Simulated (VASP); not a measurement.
# Al2P3 (P-4m2) in VASP: phonons with optPBE-vdW

Aim: the phonons of Al2P3 with optPBE-vdW.

Program: VASP 6.6.1. These are calculated values, not measurements. Logs are shortened: lines on timing, memory, paths and dates and some standing lists are left out, and cuts for length are marked.

**1. The crystal as given**

Symmetry: P-4m2, No. 115, tetragonal system. Conventional cell: a = 3.488 Å, b = 3.488 Å, c = 6.463 Å, α = 90.00°, β = 90.00°, γ = 90.00°. Around Al (site symmetry 2mm) lie 7 P at 2.40 to 2.57 Å. P (site symmetry -4m2) is surrounded by 4 Al at 2.40 Å. P (site symmetry 2mm) is surrounded by 5 Al at 2.43 to 2.57 Å.

The cell was built by a generator and needn't be a form met in nature.

**2. Phonons, optPBE-vdW**

POSCAR reads:

```
Al2P3
1.0
    3.4877536800      0.0000000000      0.0000000000
    0.0000000000      3.4877536800      0.0000000000
    0.0000000000      0.0000000000      6.4630497400
Al P
2 3
Direct
    0.5000000000      0.0000000000      0.2560060200
    0.0000000000      0.5000000000      0.7439939800
    0.0000000000      0.0000000000      0.0000000000
    0.5000000000      0.0000000000      0.6316150300
    0.0000000000      0.5000000000      0.3683849700
```

INCAR.step1 reads:

```
AGGAC = 0.0
ALGO = Normal
EDIFF = 1E-8
EDIFFG = -0.002
ENCUT = 600
GGA = OR
IBRION = 2
ISIF = 3
ISMEAR = -1
LASPH = True
LCHARG = False
LREAL = False
LUSE_VDW = True
LWAVE = False
NELM = 80
NSW = 40
PREC = Accurate
SIGMA = 0.05
```

INCAR.step2 reads:

```
AGGAC = 0.0
ALGO = Normal
EDIFF = 1E-8
ENCUT = 600
GGA = OR
IBRION = 6
ISIF = 2
ISMEAR = -1
LASPH = True
LCHARG = False
LREAL = False
LUSE_VDW = True
LWAVE = False
NELM = 80
NFREE = 2
NSW = 1
POTIM = 0.015
PREC = Accurate
SIGMA = 0.05
```

KPOINTS reads:

```
k-points
0
Gamma
  6 6 3
```

Potentials or basis: VASP PAW PBE potentials, release 64 (Al, P).

The run is started by

```console
cat potpaw_PBE.64/Al/POTCAR potpaw_PBE.64/P/POTCAR > POTCAR
cp INCAR.step1 INCAR
mpirun -np 1 vasp_std > vasp.out
cp CONTCAR POSCAR
cp INCAR.step2 INCAR
mpirun -np 1 vasp_std > vasp.out
```

OUTCAR:

```text
EDIFF = 1E-8
   ENCUT = 600
   GGA = OR
   IBRION = 6
   ISIF = 2
   ISMEAR = -1
   LASPH = True
   LREAL = False
   NELM = 80
   NFREE = 2
   NSW = 1
   POTIM = 0.015
   PREC = Accurate

 ion  position               nearest neighbor table
   1  0.500  0.000  0.282-   4 2.55   5 2.56   5 2.56   5 2.56   5 2.56   3 2.60   3 2.60
   2  0.000  0.500  0.718-   5 2.55   4 2.56   4 2.56   4 2.56   4 2.56   3 2.60   3 2.60
   3  0.000  0.000  0.000-   1 2.60   2 2.60   2 2.60   1 2.60   4 2.86   5 2.86   5 2.86   4 2.86

   4  0.500  0.000  0.665-   1 2.55   2 2.56   2 2.56   2 2.56   2 2.56   3 2.86   3 2.86
   5  0.000  0.500  0.335-   2 2.55   1 2.56   1 2.56   1 2.56   1 2.56   3 2.86   3 2.86

  LATTYP: Found a simple tetragonal cell.
 ALAT       =     3.5884099086
 C/A-ratio  =     1.8563294437

  Lattice vectors:

 A1 = (   3.5884099086,   0.0000000000,   0.0000000000)
 A2 = (   0.0000000000,   3.5884099086,   0.0000000000)
 A3 = (   0.0000000000,  -0.0000000000,   6.6612709694)

Analysis of symmetry for initial positions (statically):
=====================================================================
 Subroutine PRICEL returns:
 Original cell was already a primitive cell.

 Routine SETGRP: Setting up the symmetry group for a
 simple tetragonal supercell.

 Subroutine GETGRP returns: Found  8 space group operations
 (whereof  8 operations were pure point group operations)
 out of a pool of 16 trial point group operations.

The static configuration has the point symmetry D_2d.

Analysis of symmetry for dynamics (positions and initial velocities):
=====================================================================
 Subroutine PRICEL returns:
 Original cell was already a primitive cell.

 Routine SETGRP: Setting up the symmetry group for a
 simple tetragonal supercell.

 Subroutine GETGRP returns: Found  8 space group operations
 (whereof  8 operations were pure point group operations)
 out of a pool of 16 trial point group operations.

The dynamic configuration has the point symmetry D_2d.

 Subroutine INISYM returns: Found  8 space group operations
 (whereof  8 operations are pure point group operations),
 and found     1 'primitive' translations

----------------------------------------------------------------------------------------

                                     Primitive cell

  volume of cell :      85.7751

  direct lattice vectors                    reciprocal lattice vectors
     3.588409909  0.000000000  0.000000000     0.278674963  0.000000000  0.000000000
     0.000000000  3.588409909  0.000000000     0.000000000  0.278674963  0.000000000
     0.000000000 -0.000000000  6.661270969     0.000000000  0.000000000  0.150121502

  length of vectors
     3.588409909  3.588409909  6.661270969     0.278674963  0.278674963  0.150121502

  position of ions in fractional coordinates (direct lattice)
     0.500000000  0.000000000  0.282477910
     0.000000000  0.500000000  0.717522090
     0.000000000  0.000000000  0.000000000
     0.500000000  0.000000000  0.665129375
     0.000000000  0.500000000  0.334870625

  ion indices of the primitive-cell ions
   primitive index   ion index
                 1           1
                 2           2
                 3           3
                 4           4
                 5           5

----------------------------------------------------------------------------------------

 KPOINTS: k-points

Automatic generation of k-mesh.
 Grid dimensions read from file:
 generate k-points for:    6    6    3

 Generating k-lattice:

  Cartesian coordinates                     Fractional coordinates (reciprocal lattice)
[... 87 lines left out ...]
   LRPA    =     F    only Hartree local field effects (RPA)
 finite differences with symmetry
 non-spin polarized calculation
  energy-cutoff  :      600.00
  volume of cell :       85.78
 maximum number of plane-waves:      2892
 NGX is ok and might be reduce to    30
   NGX = 15   NGY = 15   NGZ = 27

--------------------------------------- Ionic step        1  -------------------------------------------

 number of electron      21.0000000 magnetization

 Free energy of the ion-electron system (eV)
  ---------------------------------------------------
  ext. energy  EPLUGINS =         0.00000000
  ---------------------------------------------------
  free energy    TOTEN  =       -15.99064871 eV

  energy without entropy =      -15.97040905  energy(sigma->0) =      -15.98052888

------------------------ aborting loop because EDIFF is reached ----------------------------------------

  FORCE on cell =-STRESS in cart. coord.  units (eV):
  Direction    XX          YY          ZZ          XY          YZ          ZX
  --------------------------------------------------------------------------------------
  -------------------------------------------------------------------------------------
  Total        0.0012970      0.0012970      0.0021407      0.0000000      0.0000000      0.0000000
  in kB        0.0242262      0.0242262      0.0399849      0.0000000      0.0000000      0.0000000
  external PRESSURE =       0.0294791 kB  Pullay stress =       0.0000000 kB
[... 106 lines left out ...]
  energy  without entropy=      -15.9698229269  energy(sigma->0) =      -15.97994226

Total vdW correction in eV:      2.7483366

[... ionic steps 4 to 14 ...]

--------------------------------------- Ionic step       15  -------------------------------------------

 number of electron      21.0000000 magnetization

------------------------ aborting loop because EDIFF is reached ----------------------------------------
[... 77 lines left out ...]
--------------------------------------- Ionic step       17  -------------------------------------------

 number of electron      21.0000000 magnetization

 Free energy of the ion-electron system (eV)
  ---------------------------------------------------
  ext. energy  EPLUGINS =         0.00000000
  ---------------------------------------------------
  free energy    TOTEN  =       -15.99024998 eV

  energy without entropy =      -15.96988623  energy(sigma->0) =      -15.98006811

 E-fermi :   7.0756     XC(G=0): -10.1503

 val. band max:        7.0429006535   @ k =   0.1667   0.1667   0.3333
 cond. band min:       7.2362041027   @ k =   0.3333   0.1667  -0.0000
 fundamental gap:      0.1933034492
 Fermi energy:         7.0755933275

 k-point     1 :       0.0000    0.0000    0.0000
  band No.  band energies     occupation
      1      -6.4002      2.00000
      2      -3.8790      2.00000
      3      -3.1611      2.00000
      4       3.3522      2.00000
      5       4.1514      2.00000
      6       4.1572      2.00000
      7       4.8542      2.00000
      8       6.2615      2.00000
      9       6.2636      2.00000
     10       7.0367      1.37086
     11       7.3393      0.01019
     12       7.3426      0.00955
     13       8.6004      0.00000
     14       8.7730      0.00000
[... 377 lines left out ...]
      1      -5.1504      2.00000
      2      -3.1636      2.00000
      3      -2.4828      2.00000
      4       0.3622      2.00000
      5       2.0484      2.00000
      6       2.8841      2.00000
      7       3.6133      2.00000
      8       4.8714      2.00000
      9       5.6296      2.00000
     10       6.4521      1.99999
     11       7.2422      0.06904
     12       8.1723      0.00000
     13       9.6802      0.00000
     14      11.0604      0.00000

 [... further k-points ...]

------------------------ aborting loop because EDIFF is reached ----------------------------------------

  FORCE on cell =-STRESS in cart. coord.  units (eV):
  Direction    XX          YY          ZZ          XY          YZ          ZX
  --------------------------------------------------------------------------------------
  -------------------------------------------------------------------------------------
  Total        0.0124185     -0.0053266      0.0301331      0.0000000      0.0000000      0.0000000
  in kB        0.2319626     -0.0994952      0.5628505      0.0000000      0.0000000      0.0000000
  external PRESSURE =       0.2317726 kB  Pullay stress =       0.0000000 kB
[... 24 lines left out ...]
  energy  without entropy=      -15.9698862321  energy(sigma->0) =      -15.98006811

Total vdW correction in eV:      2.7478422

 INTERNAL STRAIN TENSORS FROM DISPLACED ATOMS
 ============================================

 INTERNAL STRAIN TENSOR FOR ION    1 for displacements in x,y,z  (eV/Angst):
          X           Y           Z          XY          YZ          ZX
  --------------------------------------------------------------------------------
  x     0.00000     0.00000     0.00000     0.00000     0.00000    -4.09074
  y    -0.00000    -0.00000    -0.00000     0.00000     2.01258     0.00000
  z     0.72770     1.28166     0.52833     0.00000    -0.00000     0.00000

 INTERNAL STRAIN TENSOR FOR ION    5 for displacements in x,y,z  (eV/Angst):
          X           Y           Z          XY          YZ          ZX
  --------------------------------------------------------------------------------
  x     0.00000     0.00000     0.00000    -0.00000     0.00000     1.76357
  y     0.00000     0.00000    -0.00000     0.00000    -2.45438     0.00000
  z    -0.45414     0.81004     1.57921    -0.00000    -0.00000     0.00000

 Eigenvectors and eigenvalues of the dynamical matrix
 ----------------------------------------------------

   1 f  =    8.721136 THz    54.796515 2PiTHz  290.905790 cm-1    36.067705 meV
             X         Y         Z           dx          dy          dz
      1.794205 -0.000000  1.881662     0.000000   -0.000000   -0.477575
      0.000000  1.794205  4.779609    -0.000000    0.000000    0.477575
      0.000000  0.000000  0.000000    -0.000000   -0.000000    0.000000
      1.794205 -0.000000  4.430607     0.000000   -0.000000    0.521462
      0.000000  1.794205  2.230664    -0.000000    0.000000   -0.521462
[... 105 lines left out ...]
  15 f/i=    3.877380 THz    24.362296 2PiTHz  129.335470 cm-1    16.035547 meV
             X         Y         Z           dx          dy          dz
      1.794205 -0.000000  1.881662    -0.030008   -0.043359   -0.000000
      0.000000  1.794205  4.779609    -0.211586   -0.006149   -0.000000
      0.000000  0.000000  0.000000     0.835948    0.171304   -0.000000
      1.794205 -0.000000  4.430607    -0.185343   -0.087150   -0.000000
      0.000000  1.794205  2.230664    -0.425286   -0.037981   -0.000000

 ELASTIC MODULI CONTR FROM IONIC RELAXATION (kBar)
 Direction    XX          YY          ZZ          XY          YZ          ZX
 --------------------------------------------------------------------------------
 XX        -100.9742     80.8865      1.7818     -0.0000     -0.0000      0.0000
 YY          80.8865   -100.9742      1.7818      0.0000      0.0000     -0.0000
 ZZ           1.7818      1.7818    -15.9493      0.0000      0.0000     -0.0000
 XY          -0.0000      0.0000      0.0000     -0.0000      0.0000      0.0000
 YZ          -0.0000      0.0000      0.0000      0.0000    -89.6333     -0.0000
 ZX           0.0000     -0.0000     -0.0000      0.0000     -0.0000    -89.6333
 --------------------------------------------------------------------------------
```

Wall time 30 min (1 thread of AMD EPYC 9R45 (Zen 5), shared host); peak memory 0.5 GiB.

Results:

* Relaxed volume: 17.16 Å³/atom
* Relaxed cell: a = 3.588 Å, b = 3.588 Å, c = 6.661 Å, α = 90.00°, β = 90.00°, γ = 90.00°
* Space group after relaxing (to 0.05 Å): P-4m2 (No. 115)
* Highest phonon frequency at Γ, LO-TO splitting left out: 291 cm⁻¹
* Most unstable mode: 129i cm⁻¹

The path:
```
step  energy change (eV)  largest force (eV/Å)  pressure (GPa)  volume (Å³)
   1              0.0000                0.3722            9.73        78.62
   2             -0.1779                0.2010           -3.47        89.99
   3             -0.2199                0.1756           -0.07        86.22
   4             -0.2257                0.1909           -0.07        86.23
   5             -0.2419                0.2401           -0.10        86.25
   6             -0.2693                0.3317           -0.11        86.28
   7             -0.2846                0.2820            0.12        86.30
   8             -0.2882                0.3348            0.00        86.30
   9             -0.2924                0.3105           -0.04        86.30
  10             -0.3034                0.2308           -0.14        86.32
  11             -0.3155                0.0493           -0.29        86.35
  12             -0.3162                0.0403           -0.34        86.36
  13             -0.3227                0.0315           -0.24        86.19
  14             -0.3342                0.0399            0.13        85.69
  15             -0.3351                0.0434            0.30        85.49
  16             -0.3351                0.0432            0.29        85.50
  17             -0.3355                0.0386            0.05        85.74
  18             -0.3355                0.0361           -0.08        85.87
  19             -0.3357                0.0278           -0.07        85.86
  20             -0.3360                0.0252           -0.04        85.83
  21             -0.3358                0.0464            0.02        85.78
  22             -0.3360                0.0294           -0.02        85.81
  23             -0.3361                0.0179            0.02        85.77
  24             -0.3362                0.0064            0.06        85.72
  25             -0.3362                0.0037            0.07        85.71
  26             -0.3362                0.0052           -0.08        85.85
  27             -0.3362                0.0021            0.00        85.77
  28             -0.3362                0.0022            0.00        85.77
  29             -0.3362                0.0013            0.00        85.78
```

Final structure:
```
CELL_PARAMETERS angstrom
3.58841 0.00000 0.00000
0.00000 3.58841 0.00000
0.00000 0.00000 6.66127
ATOMIC_POSITIONS crystal
Al 0.50000 0.00000 0.28248
Al 0.00000 0.50000 0.71752
P 0.00000 0.00000 0.00000
P 0.50000 0.00000 0.66513
P 0.00000 0.50000 0.33487
```

Phonon frequencies in cm⁻¹ (negative: imaginary):
| q point | frequencies |
| --- | --- |
| (0.000, 0.000, 0.000) | -129 -129 0 0 0 76 89 89 144 242 242 262 281 281 291 |

Caveat: some modes are imaginary; the PAW data sets were made with another functional, which shifts forces and pressure a little.

**3. For comparison**

An earlier run on the cell as given: functional PBE; potentials or basis VASP PAW PBE potentials, release 64 (Al, P); cutoff 520 eV; k mesh 8 × 8 × 4; occupations fermi-dirac, width 0.05 eV; no spin polarisation.

* Pressure: 7.5 GPa
* Largest force: 0.449 eV/Å
* Band gap on the k mesh: none (metal or under the smearing width)
